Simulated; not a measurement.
# BaPtSb-type PaAuGe

Method: PBEsol, scalar-relativistic; collinear spin; PAW, 420 eV, 8×8×8 k-mesh, Gaussian smearing of 0.05 eV. The datasets are the program's generated set soft_2.

```
CELL_PARAMETERS angstrom
4.31210 0.00000 0.00000
-2.15605 3.73439 0.00000
0.00000 0.00000 3.83397
ATOMIC_POSITIONS crystal
Pa 0.00000 0.00000 0.00000
Au 0.66667 0.33333 0.50000
Ge 0.33333 0.66667 0.50000
```

The structure was built from a prototype; whether the compound forms in it isn't claimed.

Magnetic state: non-magnetic, site spin moments none.

Cell and atoms are those of this level's equilibrium.

The cell has space group P-6m2 (read at 0.01 Å). In it the stress is -0.07, -0.07, 0.02, 0.00, 0.00, 0.00 GPa, so the shape isn't fully relaxed, and the largest force component 0.000 eV/Å. Each change below starts from this cell, without further relaxation. Stress is in GPa, positive in compression, in the order xx, yy, zz, yz, xz, xy; energies are counted from the cell above and are free energies with the smearing's entropy, which match forces and stress in a metal.

Q: One atom was moved along a Cartesian axis, and these forces appeared. Which atom, and about how far?
```tsv
atom	Fx (eV/Å)	Fy	Fz
Pa1	0.000	0.711	0.000
Au2	0.000	-2.167	0.000
Ge3	0.000	1.456	0.000
```

A: Atom 2 (Au) is moved by 0.20 Å along y; the energy changes by 226.1 meV per cell.

These numbers lack spin–orbit coupling. The run wasn't fully tested for a lower electronic state. The starting moments died out; a magnetic state reached from other starts isn't excluded.

Of two timed runs behind this (inputs of 3 atoms), the shorter needed 12 s of wall time and the longer 26 s, on 4 threads of Arm Neoverse V2. Among them: PBEsol single point, 12 s. Launch command: `dft run input.yaml --threads 4 --pin off --max-ram 4096MiB --backend cpu --events-out ev --progress --plain --runs-dir out`. The hosts were shared, so the times are rough. The program was a development build.
